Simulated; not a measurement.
Ti4C3 polymorphs, one row open

The calculation used DFT PBE, scalar-relativistic, plane waves, PAW. All cells share a 420 eV cutoff and Γ-centred k meshes spaced about 0.3 Å⁻¹ or finer (0.25 for metals, 2π included). No spin polarisation.

These are static total energies at zero pressure. Rows are sorted by volume; energies count from the lowest form computed. Coordination counts C atoms around Ti (those within 1.25 times the shortest such distance or 1.15 times the sum of covalent radii, 1.27 where that leaves under three; a plus sign parts nearer from farther groups; a slash parts the counts of unlike sites).

| row | form | source | atoms | coordination | V (Å³/atom) | gap on mesh (eV) | ΔE (meV/atom) |
| --- | --- | --- | --- | --- | --- | --- | --- |
| 1 | I-43d | invented | 14 | Ti 3+3 | 10.6 | 0 | 139 |
| 2 | Pm-3m | invented | 7 | Ti 4/6 | 11.4 | 0 | ? |
| 3 | I4/mmm | invented | 7 | Ti 4/5 | 11.5 | 0 | 12 |
| 4 | Pmmm | invented | 7 | Ti 4/6 | 11.6 | 0 | 9 |
| 5 | C2/m | invented | 7 | Ti 4/5 | 11.6 | 0 | 38 |
| 6 | R-3m | invented | 7 | Ti 3/6 | 11.6 | 0 | 0 |

The cell of row 2:

```yaml
crystal:
  lattice:
    - [4.31017, 0.00000, 0.00000]
    - [0.00000, 4.31017, 0.00000]
    - [0.00000, 0.00000, 4.31017]
  atoms:
    - { symbol: Ti, position: [0.50000, 0.50000, 0.50000] }
    - { symbol: Ti, position: [0.00000, 0.50000, 0.00000] }
    - { symbol: Ti, position: [0.00000, 0.00000, 0.50000] }
    - { symbol: Ti, position: [0.50000, 0.00000, 0.00000] }
    - { symbol: C, position: [0.50000, 0.00000, 0.50000] }
    - { symbol: C, position: [0.50000, 0.50000, 0.00000] }
    - { symbol: C, position: [0.00000, 0.50000, 0.50000] }
```

**Question.** Estimate the missing energy, and say where the row ranks.

**Answer.** 57 meV/atom, which puts it above row 5 and below row 1. Counting C atoms around Ti, row 2 has Ti 4/6 and the lowest form (row 6) has Ti 3/6.

An observed structure of this formula, if there is one, may be missing.

For metals, differences of a few meV/atom aren't resolved. Cells relaxed within their symmetry can be saddle points. Some candidate types were left out of the draw beforehand, so a known form may be missing.

The low-lying forms fit a picture of rocksalt-like titanium carbide with part of the carbon sublattice empty. Rows 3, 4 and 6 span only 12 meV/atom, which suggests that several vacancy orderings compete, in keeping with the broad carbon-deficient range of the real carbide. Coordination counts alone don't set the energy: rows 2 and 4 share Ti 4/6, yet lie at 57 and 9 meV/atom. In the cubic cell the empty carbon sites face each other across Ti, leaving it square-planar. This probably costs more Ti d–C p bonding than other vacancy patterns do, and the cubic symmetry leaves those Ti atoms no freedom to shift in response.

I-43d is the densest form but also the highest in energy, so compactness doesn't bring stability here. Its carbon has more Ti neighbours than an octahedron provides, probably at the price of longer, weaker individual bonds. The energies rank forms of one composition only and don't show whether any of them resists separation into carbides of other compositions.

Wall times, where recorded: PBE cell relaxation (12 runs, 7 to 14 atoms), 8.5 to 99 s each on one thread; PBE phonon run, 15 min on 3 threads. They ran on AMD EPYC 9R45 (Zen 5). Launch command of the longest: `dft run input.yaml --threads 3 --pin off --max-ram 7680MiB --backend cpu --events-out ev --progress --plain --runs-dir out`. This isn't a like-for-like benchmark. The hosts were shared, so the times are rough. The program was a development build.
